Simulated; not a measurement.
# MnAs: a bulk modulus from differences

The cell was reached from a generator's guess, though it ends in a space group that the part of the Crystallography Open Database at hand lists for this formula.

Theory: DFT PBE, scalar-relativistic, plane waves, PAW. Cutoff 420 eV, Γ-centred 12×12×8 mesh (4-atom cell), Gaussian smearing of 0.10 eV, collinear spin.

```
Mn As
1.0
     3.65622    0.00000    0.00000
    -1.82811    3.16638    0.00000
     0.00000    0.00000    5.50240
Mn As
2 2
Direct
  0.00000 0.00000 0.50000
  0.00000 0.00000 0.00000
  0.33333 0.66667 0.75000
  0.66667 0.33333 0.25000
```

The cell was set to several volumes, with shape and atoms relaxed at each where symmetry leaves them free. Pressure is positive in compression, and energies count from the lowest row. No row has a gap on its mesh.

```tsv
row	V (Å³/atom)	P (GPa)	ΔE (meV/atom)	largest moment (μB)
1	14.014	12.92	68.1	2.18
2	14.492	8.75	36.4	2.37
3	14.970	?	?	?
4	15.448	2.38	3.2	2.71
5	15.925	-0.03	0.0	2.85
6	16.403	-1.80	3.0	2.99
7	16.881	-3.15	10.2	3.13
8	17.518	-5.05	26.5	3.28
```

Question: Find B = −V·ΔP/ΔV from rows 4 and 6 and from rows 1 and 2, and from the two its slope B′ and its value B0 at zero pressure.

Answer: Rows 4 and 6 give −(15.448 + 16.403)/2 × (-1.80 − (2.38))/(16.403 − 15.448) = 69.7 GPa at a mean pressure of 0.29 GPa. Rows 1 and 2 give −(14.014 + 14.492)/2 × (8.75 − (12.92))/(14.492 − 14.014) = 124.3 GPa at a mean pressure of 10.84 GPa. So B′ = (124.3 − 69.7)/(10.84 − (0.29)) = 5.18 and B0 = 69.7 − 5.18 × (0.29) = 68.2 GPa. A third-order Birch–Murnaghan fit to all the energies gives B0 = 68.8 GPa and B′ = 6.1.

Question: Estimate the pressure and energy of row 3.

Answer: From row 5, V0 = 15.925 × (1 + (-0.03)/68.2) = 15.918 Å³/atom. Murnaghan's form P = (B0/B′)·[(V0/V)^B′ − 1] gives (68.2/5.18) × [(15.918/14.970)^5.18 − 1] = 4.93 GPa; the computed pressure is 5.44 GPa, so the estimate is off by -0.51 GPa. The work of compression from row 4, with the mean of the two pressures, gives ΔE = 3.2 + (4.93 + 2.38)/2 × (15.448 − 14.970)/160.2 × 1000 = 14.1 meV/atom (1 eV/Å³ = 160.2 GPa); the computed value is 14.8 meV/atom. Its largest moment is 2.56 μB.

Another magnetic order may lie lower. All volumes keep the k mesh of the relaxed cell. The moments change along the series, which bends the curve. A later test with randomly moved atoms came back to the same energy, though modes that don't fit the test's cell weren't probed.

Wall time of the runs with 4 atoms in the input, where recorded: PBE cell relaxation (2 runs), 22 to 39 s each; PBE fixed-volume relaxation (7 runs), 29 to 40 s each. They ran on one thread of AMD EPYC 9R45 (Zen 5). Launch command: `dft run input.yaml --threads 1 --pin off --max-ram 2560MiB --backend cpu --events-out ev --progress --plain --runs-dir out`. This isn't a like-for-like benchmark. The hosts were shared, so the times are rough. The program was a development build.
